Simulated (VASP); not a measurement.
# Ce (Im-3m) in VASP: notebook

One crystal, Ce, is run at these levels: LDA, PBE; tasks: single point.

Everything below comes from runs of VASP 6.6.1. Logs are shortened: lines on timing, memory, paths and dates and some standing lists are left out, and cuts for length are marked.

### Step 1. The structure

The structure is cubic, space group Im-3m (No. 229). The conventional cell has a = 3.796 Å, b = 3.796 Å, c = 3.796 Å, α = 90.00°, β = 90.00°, γ = 90.00°. Around Ce (site symmetry m-3m) lie 8 Ce at 3.29 Å.

This isn't the form of Ce at room conditions, which is fcc.

### Step 2. Single point, LDA, collinear spin, typed start

Input file INCAR:

```
PREC = Accurate
ENCUT = 520
EDIFF = 1E-7
ISMEAR = -1
SIGMA = 0.05
LREAL = F
LASPH = T
NELM = 150
ALGO = Normal
ISIF = 2
LWAVE = F
LCHARG = T
ISPIN = 2
MAGMOM = 1
LORBIT = 11
LMAXMIX = 6
GGA = CA
LELF = T
LVHAR = T
NBANDS = 16
```

Input file KPOINTS:

```
regular mesh
0
Gamma
  14 14 14
```

Input file POSCAR:

```
Ce
1.0
   -1.8980385343      1.8980385343      1.8980385343
    1.8980385343     -1.8980385343      1.8980385343
    1.8980385343      1.8980385343     -1.8980385343
Ce
1
Direct
    0.0000000000      0.0000000000      0.0000000000
```

Potentials or basis: VASP PAW LDA potentials, release 64 (Ce).

Started as:

```console
$ cat potpaw_LDA.64/Ce/POTCAR > POTCAR
$ mpirun -np 1 vasp_std > vasp.out
```

OUTCAR:

```text
PREC = Accurate
   ENCUT = 520
   EDIFF = 1E-7
   ISMEAR = -1
   LREAL = F
   LASPH = T
   NELM = 150
   ISIF = 2
   ISPIN = 2
   LORBIT = 11
   GGA = CA

 ion  position               nearest neighbor table
   1  0.000  0.000  0.000-

  LATTYP: Found a body centered cubic cell.
 ALAT       =     3.7960770686

  Lattice vectors:

 A1 = (  -1.8980385343,   1.8980385343,   1.8980385343)
 A2 = (   1.8980385343,  -1.8980385343,   1.8980385343)
 A3 = (   1.8980385343,   1.8980385343,  -1.8980385343)

Analysis of symmetry for initial positions (statically):
=====================================================================
 Subroutine PRICEL returns:
 Original cell was already a primitive cell.

 Routine SETGRP: Setting up the symmetry group for a
 body centered cubic supercell.

 Subroutine GETGRP returns: Found 48 space group operations
 (whereof 48 operations were pure point group operations)
 out of a pool of 48 trial point group operations.

The static configuration has the point symmetry O_h .

Analysis of symmetry for dynamics (positions and initial velocities):
=====================================================================
 Subroutine PRICEL returns:
 Original cell was already a primitive cell.

 Routine SETGRP: Setting up the symmetry group for a
 body centered cubic supercell.

 Subroutine GETGRP returns: Found 48 space group operations
 (whereof 48 operations were pure point group operations)
 out of a pool of 48 trial point group operations.

The dynamic configuration has the point symmetry O_h .

Analysis of structural, dynamic, and magnetic symmetry:
=====================================================================
 Subroutine PRICEL returns:
 Original cell was already a primitive cell.

 Routine SETGRP: Setting up the symmetry group for a
 body centered cubic supercell.

 Subroutine GETGRP returns: Found 48 space group operations
 (whereof 48 operations were pure point group operations)
 out of a pool of 48 trial point group operations.

The overall configuration has the point symmetry O_h .

 Subroutine INISYM returns: Found 48 space group operations
 (whereof 48 operations are pure point group operations),
 and found     1 'primitive' translations

----------------------------------------------------------------------------------------

                                     Primitive cell

  volume of cell :      27.3511

  direct lattice vectors                    reciprocal lattice vectors
    -1.898038534  1.898038534  1.898038534     0.000000000  0.263429847  0.263429847
     1.898038534 -1.898038534  1.898038534     0.263429847  0.000000000  0.263429847
     1.898038534  1.898038534 -1.898038534     0.263429847  0.263429847  0.000000000

  length of vectors
     3.287499176  3.287499176  3.287499176     0.372546062  0.372546062  0.372546062

  position of ions in fractional coordinates (direct lattice)
     0.000000000  0.000000000  0.000000000

  ion indices of the primitive-cell ions
   primitive index   ion index
                 1           1

----------------------------------------------------------------------------------------

 KPOINTS: regular mesh

Automatic generation of k-mesh.
 Grid dimensions read from file:
 generate k-points for:   14   14   14

 Generating k-lattice:

  Cartesian coordinates                     Fractional coordinates (reciprocal lattice)
     0.000000000  0.018816418  0.018816418     0.071428571  0.000000000  0.000000000
     0.018816418  0.000000000  0.018816418     0.000000000  0.071428571  0.000000000
     0.018816418  0.018816418  0.000000000     0.000000000  0.000000000  0.071428571

  Length of vectors
     0.026610433  0.026610433  0.026610433

  Shift w.r.t. Gamma in fractional coordinates (k-lattice)
     0.000000000  0.000000000  0.000000000

 Subroutine IBZKPT returns following result:
 ===========================================

 Found    104 irreducible k-points:

 Following reciprocal coordinates:
            Coordinates               Weight
  0.000000  0.000000  0.000000      1.000000
  0.071429  0.000000  0.000000     12.000000
  0.142857  0.000000  0.000000     12.000000
  0.214286  0.000000  0.000000     12.000000
  0.285714  0.000000  0.000000     12.000000
  0.357143  0.000000  0.000000     12.000000
[... 16 lines left out ...]
  0.285714  0.285714  0.000000     24.000000
  0.357143  0.285714  0.000000     24.000000
 [... further k-points ...]
   k-points           NKPTS =    104   k-points in BZ     NKDIM =    104   number of bands    NBANDS=     16
   number of dos      NEDOS =    301   number of ions     NIONS =      1
   total plane-waves  NPLWV =  13824
   dimension x,y,z NGX =    24 NGY =   24 NGZ =   24
   dimension x,y,z NGXF=    48 NGYF=   48 NGZF=   48
   ions per type =               1
   NGX,Y,Z   is equivalent  to a cutoff of  12.14, 12.14, 12.14 a.u.
   NGXF,Y,Z  is equivalent  to a cutoff of  24.27, 24.27, 24.27 a.u.
 SYSTEM =  unknown system
   PREC   = accura    normal or accurate (medium, high low for compatibility)
   ISTART =      0    job   : 0-new  1-cont  2-samecut
   ICHARG =      2    charge: 1-file 2-atom 10-const
   ISPIN  =      2    spin polarized calculation?
   LNONCOLLINEAR =      F non collinear calculations
   LSORBIT =      F    spin-orbit coupling
   LASPH  =      T    aspherical Exc in radial PAW
   ENCUT  =  520.0 eV  38.22 Ry    6.18 a.u.   6.11  6.11  6.11*2*pi/ulx,y,z
   NELM   =    150;   NELMIN=  2; NELMDL= -5     # of ELM steps
   EDIFF  = 0.1E-06   stopping-criterion for ELM
   LREAL  =      F    real-space projection
   EDIFFG = 0.1E-05   stopping-criterion for IOM
   NSW    =      0    number of steps for IOM
   IBRION =     -1    ionic relax: 0-MD 1-quasi-New 2-CG
   NFREE  =      0    steps in history (QN), initial steepest desc. (CG)
   ISIF   =      2    stress and relaxation
   ISYM   =      2    0-nonsym 1-usesym 2-fastsym
   POTIM  = 0.5000    time-step for ionic-motion
   TEBEG  =    0.0;   TEEND  =   0.0 temperature during run
   PSTRESS=    0.0 pullay stress
   NELECT =      12.0000    total number of electrons
   NUPDOWN=      -1.0000    fix difference up-down
   EMIN   =  10.00;   EMAX   =-10.00  energy-range for DOS
   EFERMI =   0.00;   METHOD = LEGACY
   ISMEAR =    -1;   SIGMA  =   0.05  broadening in eV -4-tet -1-fermi 0-gaus
   EFERMI_NEDOS =   21; number of points for ismear=-14 and -15
   IALGO  =     38    algorithm
   IMIX   =      4    mixing-type and parameters
     AMIX     =   0.40;   BMIX     =  1.00
     AMIX_MAG =   1.60;   BMIX_MAG =  1.00
  volume/ion in A,a.u.               =      27.35       184.57
  Fermi-wavevector in a.u.,A,eV,Ry     =   1.243971  2.350764 21.054521  1.547464
  Thomas-Fermi vector in A             =   2.378258
   LORBIT       =     11    0 simple, 1 ext, 2 COOP (PROOUT), +10 PAW based schemes
   GGA     = CA    functional components
   LHFCALC =     F    Hartree Fock is set to
   AEXX    =    0.0000 exact exchange contribution
   IVDW    =     0    specifies the selected vdW correction
   LEPSILON=     F    determine dielectric tensor
   LRPA    =     F    only Hartree local field effects (RPA)
 spin polarized calculation
  energy-cutoff  :      520.00
  volume of cell :       27.35
 maximum number of plane-waves:       747
   NGX = 13   NGY = 13   NGZ = 13

 number of electron      12.0000000 magnetization       0.0008637

 Free energy of the ion-electron system (eV)
  ---------------------------------------------------
  ext. energy  EPLUGINS =         0.00000000
  ---------------------------------------------------
  free energy    TOTEN  =        -6.57816127 eV

  energy without entropy =       -6.54099097  energy(sigma->0) =       -6.55957612

 E-fermi :   8.5960     XC(G=0): -11.3353

 val. band max:        8.5934345932   @ k =   0.1429   0.0714   0.0000
 cond. band min:       8.5978324051   @ k =  -0.3571   0.5000   0.1429
 fundamental gap:      0.0043978119
 Fermi energy:         8.5960456415

 spin component 1

 k-point     1 :       0.0000    0.0000    0.0000
  band No.  band energies     occupation
      1     -25.8432      1.00000
      2      -7.1684      1.00000
      3      -7.1684      1.00000
      4      -7.1684      1.00000
      5       5.7878      1.00000
      6       8.7047      0.10224
[... 8 lines left out ...]
     15      10.4666      0.00000
     16      13.4313      0.00000

 k-point     2 :       0.0714    0.0000    0.0000
  band No.  band energies     occupation
      1     -25.8202      1.00000
      2      -7.3268      1.00000
      3      -7.2130      1.00000
      4      -7.1712      1.00000
      5       6.0228      1.00000
      6       8.6564      0.23037
[... 8 lines left out ...]
     15      10.8460      0.00000
     16      13.2440      0.00000

 k-point     3 :       0.1429    0.0000    0.0000
  band No.  band energies     occupation
      1     -25.7537      1.00000
      2      -7.7486      1.00000
      3      -7.3353      1.00000
      4      -7.1792      1.00000
      5       6.6076      1.00000
      6       8.5497      0.71632
[... 8 lines left out ...]
     15      11.6954      0.00000
     16      12.9662      0.00000
[... 362 lines left out ...]
 k-point    23 :       0.2857    0.2857    0.0000
  band No.  band energies     occupation
      1     -25.2924      1.00000
      2      -9.3387      1.00000
      3      -8.6676      1.00000
      4      -7.5123      1.00000
      5       7.6475      1.00000
      6       8.5891      0.53456
[... 8 lines left out ...]
     15      13.9598      0.00000
     16      14.8813      0.00000

 k-point    24 :       0.3571    0.2857    0.0000
  band No.  band energies     occupation
      1     -25.2757      1.00000
      2      -9.2510      1.00000
      3      -8.8600      1.00000
      4      -7.5256      1.00000
      5       7.6554      1.00000
      6       8.6994      0.11224
[... 8 lines left out ...]
     15      14.2311      0.00000
     16      14.8590      0.00000

 [... further k-points ...]

 spin component 2

 k-point     1 :       0.0000    0.0000    0.0000
  band No.  band energies     occupation
      1     -25.8429      1.00000
      2      -7.1681      1.00000
      3      -7.1681      1.00000
      4      -7.1681      1.00000
      5       5.7880      1.00000
      6       8.7051      0.10150
[... 8 lines left out ...]
     15      10.4668      0.00000
     16      13.4314      0.00000

 k-point     2 :       0.0714    0.0000    0.0000
  band No.  band energies     occupation
      1     -25.8199      1.00000
      2      -7.3265      1.00000
      3      -7.2127      1.00000
      4      -7.1710      1.00000
      5       6.0229      1.00000
      6       8.6567      0.22898
[... 8 lines left out ...]
     15      10.8462      0.00000
     16      13.2442      0.00000

 k-point     3 :       0.1429    0.0000    0.0000
  band No.  band energies     occupation
      1     -25.7534      1.00000
      2      -7.7483      1.00000
      3      -7.3350      1.00000
      4      -7.1789      1.00000
      5       6.6078      1.00000
      6       8.5501      0.71482
[... 8 lines left out ...]
     15      11.6956      0.00000
     16      12.9664      0.00000
[... 362 lines left out ...]
 k-point    23 :       0.2857    0.2857    0.0000
  band No.  band energies     occupation
      1     -25.2921      1.00000
      2      -9.3385      1.00000
      3      -8.6673      1.00000
      4      -7.5120      1.00000
      5       7.6477      1.00000
      6       8.5894      0.53303
[... 8 lines left out ...]
     15      13.9600      0.00000
     16      14.8815      0.00000

 k-point    24 :       0.3571    0.2857    0.0000
  band No.  band energies     occupation
      1     -25.2754      1.00000
      2      -9.2507      1.00000
      3      -8.8598      1.00000
      4      -7.5253      1.00000
      5       7.6556      1.00000
      6       8.6998      0.11160
[... 8 lines left out ...]
     15      14.2313      0.00000
     16      14.8593      0.00000

 [... further k-points ...]

------------------------ aborting loop because EDIFF is reached ----------------------------------------

  FORCE on cell =-STRESS in cart. coord.  units (eV):
  Direction    XX          YY          ZZ          XY          YZ          ZX
  --------------------------------------------------------------------------------------
  -------------------------------------------------------------------------------------
  Total       -0.9955045     -0.9955045     -0.9955045      0.0000000      0.0000000     -0.0000000
  in kB      -58.3147910    -58.3147910    -58.3147910      0.0000000      0.0000000     -0.0000000
  external PRESSURE =     -58.3147910 kB  Pullay stress =       0.0000000 kB

 VOLUME and BASIS-vectors are now :
 -----------------------------------------------------------------------------
  energy-cutoff  :      520.00
  volume of cell :       27.35
      direct lattice vectors                 reciprocal lattice vectors
    -1.898038534  1.898038534  1.898038534     0.000000000  0.263429847  0.263429847
     1.898038534 -1.898038534  1.898038534     0.263429847  0.000000000  0.263429847
     1.898038534  1.898038534 -1.898038534     0.263429847  0.263429847  0.000000000

 POSITION                                       TOTAL-FORCE (eV/Angst)
 -----------------------------------------------------------------------------------
      0.00000      0.00000      0.00000        -0.000000     -0.000000     -0.000000
 -----------------------------------------------------------------------------------
    total drift:                                0.000000      0.000000      0.000000

  FREE ENERGIE OF THE ION-ELECTRON SYSTEM (eV)
  ---------------------------------------------------
  free  energy   TOTEN  =        -6.5781612704 eV

  energy  without entropy=       -6.5409909681  energy(sigma->0) =       -6.55957612

 total charge

# of ion       s       p       d       f       tot
--------------------------------------------------
    1        2.086   5.558   1.241   1.017   9.902

 magnetization (x)

# of ion       s       p       d       f       tot
--------------------------------------------------
    1        0.000   0.000   0.000   0.001   0.001
```

Wall time 47 s (1 thread of Intel Xeon 6975P-C (Granite Rapids), shared host); peak memory 0.2 GiB.

What came out:

| Item | Value |
| --- | --- |
| Free energy | -6.5782 eV |
| Pressure | -5.8 GPa |
| Band gap on the k mesh | none (metal or under the smearing width) |
| Net moment | 0.00 μB per cell |
| Valence electrons inside the program's atomic spheres | Ce 9.90 |

Caveat: the magnetic or orbital state may not be the lowest; spin-orbit coupling is left out, which moves the levels of the heavy elements.

[end of part 1 of 2]
